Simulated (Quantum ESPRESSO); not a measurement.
Runs of Quantum ESPRESSO 7.5 on TiTe. Symmetry: P4_2/mmc, No. 131, tetragonal system. Conventional cell: a = 4.868 Å, b = 4.868 Å, c = 6.061 Å, α = 90.00°, β = 90.00°, γ = 90.00°. Ti (site symmetry mmm) has 4 Te at 2.87 Å as nearest neighbours. Around Te (site symmetry -4m2) lie 4 Ti at 2.87 Å and 2 Te at 3.03 Å. The cell comes from a database or a generator and needn't be the stable form of this composition.

```tsv
level	gap on the mesh (eV)	pressure (GPa)	moment (μB)
PW91+U	none	2.3	0.00
PBEsol+U	none	0.4	0.00
RPBE+U	none	3.6	0.02
revPBE+U	none	(a)	(b)
PBE+U	none	2.3	0.00
```

Alike in all rows: task single point; potentials or basis unnamed-code NC SR PBE; spin collinear, antiferromagnetic start; Ti d U = 2 eV; cell as given; k mesh 4 × 4 × 3; cutoff (eV) 1156; smearing gaussian 0.05 eV.

Question: Fill in the values left out.

Answer: (a) 3.2; (b) 0.03.

Caveats: the U is typed as a test and isn't derived for this compound; the potentials were made for another functional, which shifts forces and pressure (some runs).

A k mesh can miss the band edges, and the runs leave out spin-orbit coupling on Te.

A gap of «none» marks a metal or a gap under the smearing width.

Wall-clock times with 4 atoms in the input: revPBE+U single point, 4.7 min; PBEsol+U single point, 5.2 min; RPBE+U single point, 5.3 min; PBE+U single point, 5.4 min; PW91+U single point, 5.4 min. They ran on 2 MPI ranks of Arm Neoverse V2. This isn't a like-for-like benchmark. The hosts were shared, so the times are rough.
